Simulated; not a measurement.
Input and command of a plane-wave DFT calculation:

```yaml
crystal:
  lattice:
    - [4.2934219657, 0.0, 0.0]
    - [0.0, 4.2934219657, 0.0]
    - [0.0, 0.0, 4.2934219657]
  atoms:
    - { symbol: Rb, position: [0.0, 0.0, 0.0] }
    - { symbol: Sb, position: [0.5, 0.5, 0.5] }
basis:
  ecutwfc: 420
kpoints:
  mp_grid: { grid: [14, 14, 14] }
hamiltonian:
  xc: pbe
scf:
  occupations: { method: gaussian, width: 0.1 }
output:
  forces: true
  stress: true
  eigenvalues: true
relax:
  adjacent_minimum: "off"
  f_tol: 0.01
  max_steps: 80
  cell: { stress_tol: 0.05 }
```

```bash
dft run input.yaml --threads 1 --pin off --max-ram 2560MiB --backend cpu --events-out ev --progress --plain --runs-dir out
```

Processor: Arm Neoverse V1, 1 thread, on a host shared with other jobs.

**Question.** How long does it run, and how much memory does it take?

**Answer.** About 20 s on 1 thread of Arm Neoverse V1, with other jobs on the host, peak memory 0.42 GiB. It solves 16 bands at 120 k points (the mesh reduced by the symmetry that the task leaves, which can be less than the crystal's) with about 1551 plane waves (on the last cell), in 11 SCF iterations over 2 ionic steps.
